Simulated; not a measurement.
A plane-wave run on MnBr2

input.yaml

```yaml
crystal:
  lattice:
    - [3.66891, 0.0, 0.0]
    - [-0.018861, -6.113383, 0.0]
    - [0.0, 0.0, 13.970154]
  atoms:
    - { symbol: Mn, position: [0.328619, 0.923785, 0.191991], spin: 4.5, spin_axis: [0.0, 0.0, 1.0] }
    - { symbol: Br, position: [0.852098, 0.248417, 0.110475] }
    - { symbol: Br, position: [0.337479, 0.776668, 0.030613] }
kpoints:
  mp_grid: { grid: [5, 3, 1], shift: [0.0, 0.0, 0.0] }
magnetization:
  noncollinear: true
  spin_orbit: true
scf:
  occupations: { method: fermi_dirac }
  lower_state_search: "off"
  max_iter: 200
hamiltonian:
  pseudopotentials: { kind: paw_fr }
  xc: pbe
  hubbard:
    projectors: all-electron-ortho-atomic
    sites: [{ species: Mn, l: d, u_eff: 1.2 }]
basis:
  ecutwfc: 420
  fft_grid_basis: typed
output:
  forces: true
  stress: true
  eigenvalues: true
  bader: true
  populations: true
  elf: true
  write_potential: true
  volumetric_format: npy
  dos:
    e_range: [-12, 8]
    de: 0.05
    projected: { site_lists: { Br: [Br], Mn: [Mn] } }
    method: { smearing: { sigma: 0.1, scheme: gaussian } }
checkpoint:
  read: saved_state
```

The saved state is an earlier solution for the same cell, perhaps on another mesh. Magnetic state (reached from a saved solution, and it need not be the lowest): Mn1 along (0.14, -0.92, 0.38).

Parts of the output:

```
Magnetization: |M| = 5.0559 μB,  M = (+0.7046, -4.6291, +1.9073) μB
Absolute magnetization: 5.1286 μB (∫|m|, with the PAW one-centre terms)
  site 0: m = (+0.5953, -3.9070, +1.6047) μB, |m| = 4.2655 μB  (R = 1.00 Å)
  site 1: m = (+0.0060, -0.0435, +0.0161) μB, |m| = 0.0468 μB  (R = 1.19 Å)
  site 2: m = (+0.0030, -0.0185, +0.0112) μB, |m| = 0.0219 μB  (R = 1.00 Å)
Free energy (F): -9465.3378 eV
Harris-Foulkes:  -9465.3378 eV  (|F-HF|=7.31e-9)
Internal energy: -9465.2893 eV  (E = F + TS)
E sigma→0 (E₀):  -9465.3135 eV
Entropy (-TS):   -0.0486 eV (-16.188 meV/atom)
Fermi energy:    -2.4577 eV
--- Per-component energies (eV) ---
  E_band       = -617.7433
  E_kinetic    = 559.6017
  E_local      = -8024.4189  (includes V_loc(G=0)·N_el)
  E_nonlocal   = 394.0380
  E_hartree    = 3566.2160
  E_xc         = -634.8020
  E_vxc        = -342.1042  (∫ρ·V_xc dr)
  E_hubbard    = 0.2100  (on-site DFT+U / exact-exchange correction)
  E_vhub       = -2.7837  (the Hubbard potential's part of the band-sum identity)
  E_paw        = -5802.4214  (= ΣΔE_a)
  E_vpaw       = -334.5115  (= ΣTr[D̂ρ^β])
  E_aug_tail   =  0.0000  (compensation charges beyond the density's cutoff)
  E_ewald      = 476.2873
  E_smearing   = -0.0486  (= −TS)
--- Forces (eV/Å), atoms counted from 1 ---
  atom   1  Mn    -0.0287    -1.3072    -2.2301
  atom   2  Br     0.0000     0.9340     1.5771
  atom   3  Br     0.0286     0.3732     0.6532
--- Stress (GPa, compression-positive) ---
       -0.0324       0.0026      -0.0330
        0.0026      -0.6888      -0.9741
       -0.0330      -0.9741      -1.7169
  P = ⅓ Tr σ = -0.8127 GPa (-8.127 kbar)
--- Löwdin populations: 3 sites ---
  site symbol       q [e]
     0     Mn     14.0437
     1     Br      7.4185
     2     Br      7.3360
  spilling = 0.0070 (of n_electrons = 29.0000)
```

Absolute energies hang on the potentials; compare differences alone.

Origin: a slab in vacuum, so it need not be a known compound. Caveats: the SCF threshold is loose for a stress; the exchange-correlation potential is rough where the density is thin; the k mesh is coarse if the cell is a metal; atoms or cell far from equilibrium; stress is the mean over slab and vacuum.

Run time: the run behind this (3 atoms in its input) took 67 s of wall time on 2 threads (processor not recorded). The program was a development build.
